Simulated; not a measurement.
How far is PAW off for YbO?

```
Yb O
1.0
     0.00000    2.40932    2.40932
     2.40932    0.00000    2.40932
     2.40932    2.40932    0.00000
Yb O
1 1
Cartesian
  0.0000 0.0000 0.0000
  2.4093 2.4093 2.4093
```

Atoms are numbered in the order listed.

The cell was built from the rocksalt type and relaxed in the same program, and has space group Fm-3m; it needn't be a known or the stable phase.

Where the f shell is localised, expect the real compound to differ from this run without U.

No spin–orbit coupling, which matters for the heavy atoms here.

Levels of theory: DFT, PBE, PAW with the program's default frozen-core files, scalar-relativistic; DFT, PBE, all-electron PAW with datasets made for the crystal, scalar-relativistic; DFT, PBE, all-electron LAPW, scalar-relativistic.

For PAW: a Γ-centred 15×15×15 k mesh, Fermi–Dirac smearing of 0.05 eV, cutoff 420 eV, no spin polarisation. The crystal-made all-electron datasets (AE datasets) take a cutoff of 340 eV at this cell. LAPW targets a basis error of 0.25 meV/atom. The runs share mesh, smearing and spin set-up. Plane-wave (PAW) pressures include the program's estimate of the Pulay term.

Stress and pressure are positive in compression.

Levels count from the Fermi level.

| quantity | PAW | AE datasets | LAPW |
| --- | --- | --- | --- |
| pressure (GPa) | 0.01 | 0.04 | 0.04 |
| highest filled level at K (eV) | -0.247 | -0.247 | -0.247 |
| lowest empty level at K (eV) | 1.156 | 1.157 | 1.157 |
| highest filled level at W (eV) | -0.314 | -0.314 | -0.314 |
| lowest empty level at W (eV) | 2.553 | 2.555 | 2.555 |
| highest filled level at X (eV) | -0.146 | -0.146 | -0.146 |
| lowest empty level at X (eV) | 4.648 | 4.652 | 4.652 |

PAW's pressure differs from the LAPW value by -0.03 GPa.

Time and hardware: 3 timed runs behind this (inputs of 2 atoms) needed 13 to 73 s of wall time each, on one thread (processor not recorded). The program was a development build.
